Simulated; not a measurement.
Which arrangement of a defect in rocksalt LiF is lowest?

Calculated with an electronic-structure code (density functional theory, PAW, plane waves); no spin–orbit coupling unless a column names it. Supercell F31Li31Ga, charge 0, a = 8.015 Å, b = 8.015 Å, c = 8.015 Å, α = 90.00°, β = 90.00°, γ = 90.00°, the single k point (¼, ¼, ¼) without its symmetry partners. All starts hold the same atoms, so total energies compare directly. Each was relaxed with PBEsol in a fixed cell; other functionals are single points on PBEsol atoms.

Starts (places in fractions of the cell):
- start 1: Ga started on a Li site and a F vacancy, 4.48 Å apart on the ideal sites at (0.500, 0.500, 0.500; 0.250, 0.000, 0.500)
- start 2: Ga started on a Li site and a F vacancy, 2.00 Å apart on the ideal sites at (0.500, 0.500, 0.500; 0.250, 0.500, 0.500)
- start 3: Ga started on a Li site and a F vacancy, 6.01 Å apart on the ideal sites at (0.500, 0.500, 0.500; 0.250, 0.000, 0.000)
- start 4: Ga started on a Li site and a F vacancy, 3.47 Å apart on the ideal sites at (0.500, 0.500, 0.500; 0.250, 0.250, 0.250)

Task: Which start is likely to end lowest, and by about how much?

Result: PBEsol: start 2, by 1.52 eV over the next; r²SCAN: start 2, by 1.83 eV over the next.

```tsv
start	PBEsol energy above the lowest (eV)	r²SCAN energy above the lowest (eV)	moment (μB; PBEsol, r²SCAN)	nearest atoms at the end (Å)
start 1	1.60	1.94	1.0; 1.0	F 2.23, F 2.24, F 2.24, F 2.24
start 2	0.00	0.00	1.0; 1.0	F 2.26, F 2.26, F 2.26, F 2.26
start 3	1.59	1.93	1.0; 1.0	F 2.24, F 2.24, F 2.24, F 2.24
start 4	1.52	1.83	1.0; 1.0	F 2.23, F 2.23, F 2.23, F 2.29
```

The functionals agree on the lowest. By r²SCAN the Boltzmann weight of the second against the lowest is about 6e-10 at 1000 K, before site counts and vibrations. By r²SCAN, against the pair started farthest apart (start 3), the nearest (start 2) lies 1.93 eV lower; the far pair isn't yet free of its partner and images.

Nearest atoms count from the first placed atom, else from the first vacant site. Each end is a point of small forces, not tested as a minimum, and a lower structure may exist that no start reached.

Wall times with 63 atoms in the input: r2SCAN single point (4 runs), 16 to 52 s each; PBEsol relaxation (4 runs), 15 to 71 s each. They ran on 8 threads of various AMD EPYC, Arm Neoverse and Intel Xeon processors. Launch command: `dft run in.yaml --threads 8 --pin off --max-ram 13300MiB --runs-dir r --events-out ev --progress --plain`. The times give a sense of scale, and aren't a controlled comparison. The hosts were shared with other jobs. The program was a development build.
